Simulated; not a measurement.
An input and the part of its output that reports the observables at the nuclei.

The cell is a structure deposited in the COD, relaxed with PBE at fixed cell and then changed (z compressed by 2 %, ions relaxed).

```yaml
crystal:
  lattice:
    - [11.32, 0.0, 0.0]
    - [0.0, 4.05, 0.0]
    - [0.0, 0.0, 4.15716]
  atoms:
    - { symbol: Sn, position: [0.1203544246, 0.25, 0.1079622665] }
    - { symbol: Sn, position: [0.3796455754, 0.75, 0.6079622665] }
    - { symbol: Sn, position: [0.6203544246, 0.25, 0.3920377335] }
    - { symbol: Sn, position: [0.8796455754, 0.75, 0.8920377335] }
    - { symbol: S, position: [0.8516662376, 0.25, 0.476949569] }
    - { symbol: S, position: [0.6483337624, 0.75, 0.976949569] }
    - { symbol: S, position: [0.3516662376, 0.25, 0.023050431] }
    - { symbol: S, position: [0.1483337624, 0.75, 0.523050431] }
kpoints:
  mp_grid: { grid: [4, 11, 10] }
scf:
  occupations: { method: fermi_dirac, width: 0.02 }
hamiltonian:
  xc: pbe
  pseudopotentials: { kind: paw }
output:
  forces: true
  stress: true
  populations: true
  efg:
    quadrupole_moments_barn: { Sn: -0.132, S: -0.0694 }
    contact_densities: true
  write_density: true
  write_potential: true
  elf: true
  volumetric_format: npy
relax:
  f_tol: 0.02
  max_steps: 60
```

The quadrupole moment typed for Sn is that of the 23.9 keV Mössbauer state of ¹¹⁹Sn; the ground state has I = 1/2 and no quadrupole moment.

```sh
dft run input.yaml --threads 1 --pin off --max-ram 3072MiB --backend cpu --events-out ev --progress --plain --runs-dir out
```

The run relaxes the ions first, and the block belongs to the relaxed positions.

Of the output, the block on the nuclei alone is shown; the set-up, the SCF iterations, energies, forces and stress are cut. One atom of each set with nearly equal values is shown.

```
--- PAW observables at the nuclei: V_zz in 10²¹ V/m², potentials from the cell's mean, atoms counted from 1 ---
  atom   1  Sn V_zz =   -11.143603   η = 0.2871   by run symmetry: allowed   C_q = +35.5675 MHz
            electrostatic potential = -8171.553837 V   contact ρ = 1236466.416081 e/Å³
  atom   5  S  V_zz =    -2.503854   η = 0.1094   by run symmetry: allowed   C_q = +4.2017 MHz
            electrostatic potential = -1635.549241 V   contact ρ = 19770.510837 e/Å³
```

The relaxation (5 steps) took 3.5 min of wall time (3.5 min of CPU time) and 1.1 GiB at its peak, on 1 thread of Intel Xeon Platinum 8488C (Sapphire Rapids) (x86_64; 16 cores open to the job, memory cap 3.0 GiB, no GPU), a shared host with a load of 0.5 a core.

Without spin–orbit coupling (the program notes it for Sn) the gradients can shift by some per cent, and by up to a factor of two, as the program warns.
